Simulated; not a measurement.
Runs of the program on ZnO. Symmetry: Cmmm, No. 65, orthorhombic system. The conventional cell has a = 2.866 Å, b = 7.054 Å, c = 2.838 Å, α = 90.00°, β = 90.00°, γ = 90.00°. Around Zn (site symmetry mmm) lie 4 O at 2.02 Å. Around O (site symmetry mmm) lie 4 Zn at 2.02 Å. The cell was built by a generator and needn't be a form met in nature.

```csv
level,cutoff (eV),gap on the mesh (eV),pressure (GPa),relaxed volume (Å³/atom)
PBE,420,none,0.0,14.35
LDA,420,none,0.0,11.22
PBEsol,420,none,0.0,(a)
r2SCAN,500,(b),0.0,12.12
```

Alike in all rows: task relaxation of cell and atoms; potentials or basis built-in PAW; no spin polarisation; cell relaxed; k mesh 10 × 10 × 9; smearing fermi-dirac 0.05 eV.

Estimate the missing entries.

(a) 12.04; (b) 0.20.

Caveats: the plane-wave basis is chosen anew once the cell has moved, so the energies of steps on either side of that aren't comparable; the volume moved by over 15 % (some runs); the PAW data sets come from PBE, with cores solved anew for the run's functional, which leaves a small shift of forces and pressure (some runs); odd divisions of the mesh miss points on the zone boundary, where band edges often lie, so the gap on the mesh can be too wide (some runs).

A k mesh can miss the band edges.

A gap of «none» marks a metal or a gap under the smearing width.

Wall times with 2 atoms in the input: PBE cell relaxation, 7.2 s; LDA cell relaxation, 40 s; PBEsol cell relaxation, 51 s; r2SCAN cell relaxation, 80 s. They ran on 2 threads of Intel Xeon Platinum 8259CL (Skylake/Cascade Lake). The times give a sense of scale, and aren't a controlled comparison. The hosts were shared, and the program was a development build.
